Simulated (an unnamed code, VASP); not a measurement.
## TiTe: VASP beside the unnamed code

The input INCAR:

```
ALGO     = Normal         # electronic algorithm
EDIFF    = 1E-6           # SCF threshold, eV
ENCUT    = 520            # plane-wave cutoff, eV
GGA      = PE             # functional
ISIF     = 2              # what is computed and relaxed
ISMEAR   = 0              # smearing method
ISPIN    = 2              # spin polarisation
LASPH    = True           # aspherical terms in the spheres
LCHARG   = False          # write CHGCAR
LDAU     = True           # DFT+U
LDAUJ    = 0.5 0        
LDAUL    = 2 -1           # shell
LDAUPRINT= 1            
LDAUTYPE = 1            
LDAUU    = 8 0            # U, eV
LMAXMIX  = 4              # l up to which the mixer works
LORBIT   = 11             # projections on sites
LREAL    = False          # projectors in reciprocal space
LWAVE    = False          # write WAVECAR
MAGMOM   = 0 0            # initial moments
NBANDS   = 20             # bands
NELM     = 150            # most SCF steps
PREC     = Accurate       # precision mode
SIGMA    = 0.05           # smearing width, eV
```

Contents of KPOINTS:

```
k-points
0
Gamma
  5 5 5
```

File POSCAR:

```
TiTe
1.0
    0.0000000000      3.0500668100      3.0500668100
    3.0500668100      0.0000000000      3.0500668100
    3.0500668100      3.0500668100      0.0000000000
Ti Te
1 1
Direct
    0.5000000000      0.5000000000      0.5000000000
    0.0000000000      0.0000000000      0.0000000000
```

Input for the unnamed code:

```yaml
crystal:
  lattice:
    - [0.0, 3.05006681, 3.05006681]
    - [3.05006681, 0.0, 3.05006681]
    - [3.05006681, 3.05006681, 0.0]
  atoms:
    - { symbol: Ti, position: [0.5, 0.5, 0.5], spin: 0.3 }
    - { symbol: Te, position: [0.0, 0.0, 0.0] }
basis:
  ecutwfc: 420
  ecutrho_ratio: 4
kpoints:
  mp_grid: { grid: [5, 5, 5] }
hamiltonian:
  xc: pbe
  hubbard:
    sites:
      - { site: 0, l: d, u: 8.0, j: 0.5, starting_ns: [{ spin: up, occupation_matrix: s0up }, { spin: down, occupation_matrix: s0down }] }
    occupation_matrices:
      s0up:
        matrix:
          - [0.02, 0.0, 0.0, 0.0, 0.0]
          - [0.0, 0.02, 0.0, 0.0, 0.0]
          - [0.0, 0.0, 0.97, 0.0, 0.0]
          - [0.0, 0.0, 0.0, 0.02, 0.0]
          - [0.0, 0.0, 0.0, 0.0, 0.02]
      s0down:
        matrix:
          - [0.02, 0.0, 0.0, 0.0, 0.0]
          - [0.0, 0.97, 0.0, 0.0, 0.0]
          - [0.0, 0.0, 0.02, 0.0, 0.0]
          - [0.0, 0.0, 0.0, 0.02, 0.0]
          - [0.0, 0.0, 0.0, 0.0, 0.02]
    ns_hold: { iters: 12 }
scf:
  occupations: { method: gaussian, width: 0.05 }
  lower_state_search: "off"
  max_iter: 150
output:
  forces: true
  stress: true
  eigenvalues: true
  populations: true
  hubbard: { sites: [{ site: 0, l: d }] }
magnetization:
  spin_polarized: true
```

Alike in both runs: task single point; functional PBE; k mesh 5 × 5 × 5; occupations gaussian, width 0.05 eV; collinear spin; Hubbard terms Ti d U = 8.0 eV, J = 0.5 eV.

|  | VASP | unnamed code |
| --- | --- | --- |
| version | VASP 6.6.1 | unnamed code |
| potentials or method | VASP PAW PBE potentials, release 64 (Ti_sv, Te) | scalar-relativistic, plane waves, PAW |
| plane-wave cutoff (eV) | 520 | 420 |
| valence electrons in the cell | 18 | 28 |

```tsv
	VASP	unnamed code	unnamed code less VASP
pressure (GPa)	-7.9	3.0	+10.87
largest component of the traceless stress (GPa)	0.00	1.05	+1.049
net moment per atom (μB)	0.00	0.00	0.000
```

The programs project onto different local orbitals, so the same U acts differently. The two sets of potentials don't hold the same shells in valence. The unnamed code warned: «seeded_moment_not_kept».

Caveats: the U is typed as a test and isn't derived for this compound. The runs have no spin-orbit coupling, so splittings on Te are missing. The state reached can hang on the start; a lower one may exist.

Time and hardware:

- unnamed code: 2.1 s of wall time on 2 threads of an AMD EPYC 9R45 (Zen 5), started by `dft run input.yaml --threads 2 --pin off --max-ram 3072MiB --backend cpu --events-out ev --progress --plain --runs-dir out`.

Each run was timed once on a host shared with other jobs, which can slow it. A run may also have computed things that aren't shown. The unnamed code was a development build.
